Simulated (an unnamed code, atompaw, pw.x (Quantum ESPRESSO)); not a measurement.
tungsten: does the PAW (atompaw) potential hold in the solid?

```
Element                 : tungsten (W)
Generator               : atompaw 4.2.0.5
Type                    : PAW
Functional              : PBE
Relativity              : scalar-relativistic
Frozen core             : [Kr] 4d10 4f14
Valence charge          : 14
Reference configuration : 5s2 5p6 5d4.5 6s1.5 6p0
Partial waves           : 5s (bound): rc 1.35 bohr; 6s (bound): rc 2.15 bohr; 5p (bound): rc 1.95 bohr; 6p (bound, empty): rc 1.95 bohr; 5d (bound): rc 2.15 bohr; 5d channel at 1.85 Ry: rc 2.00 bohr
Local potential         : bessel scheme, radius 1.95 bohr
Core correction         : smooth core density matched at 1.55 bohr
Augmentation charge     : sinc compensation charge, radius 2.00 bohr; PAW radius 2.15 bohr; waves and projectors: custom rrkj vanderbiltortho
```

Atomic tests: cutoffs needed: 30 Ry and 50 Ry (the cutoffs (Ry, on a coarse ladder) from which the occupation-weighted sum of valence levels, in a spherical-Bessel basis at the reference potential, stays within 10 and 1 mRy of its value at 400 Ry); ghost test: no extra level below or beside the all-electron valence levels (s, p, d, f tested) (spherical-Bessel basis up to 400 Ry, 20 bohr box); lowest eigenvalue of the overlap operator: 0.07 (s channel).

Crystal test: fcc W in pw.x 7.5, no spin, 14³ k-points, Fermi–Dirac smearing 0.01 Ry, cutoffs 60/600 Ry. The reference is all-electron LAPW (unnamed code) with the same functional, mesh and smearing; V0 and B0 come from Birch–Murnaghan fits to the pressures at five volumes. Errors are pseudo minus all-electron; Δ is the rms difference of the E(V) curves that follow from these fits, minima aligned, over ±6 % about the mean V0. Mesh and smearing are coarse, so the numbers serve the comparison and aren't converged zero-temperature values; the lattice is a test structure that the element need not adopt.

All-electron: a0 = 4.039 Å (V0 = 16.47 Å³/atom), B0 = 280.9 GPa.

Question: How far does the potential miss the all-electron equation of state?

Answer: mean pressure error (GPa): -0.62; a0 (Å): 4.036; a0 error (%): -0.07; B0 error (%): +0.9; Δ (meV/atom): 2.2.

| V (Å³/atom) | P all-electron (GPa) | P pseudo (GPa) |
| --- | --- | --- |
| 15.654 | 15.90 | 15.28 |
| 16.066 | 7.42 | 6.80 |
| 16.478 | -0.06 | -0.68 |
| 16.890 | -6.66 | -7.27 |
| 17.302 | -12.47 | -13.08 |

Question: At the middle volume, how do free energy and pressure move when the wave cutoff is lowered (ecutrho held at 600 Ry)?

Answer:

```csv
cutoff (Ry),shift of F (meV/atom),shift of P (GPa)
27,+344.6,-11.28
36,+34.5,-1.16
48,+11.7,-0.05
```

The run at the middle volume (104 k-points, 13 iterations) took about 46 s on one core of a shared host (Intel(R) Xeon(R) Platinum 8175M CPU @ 2.50GHz, 96 threads, 755 GiB, load 47).
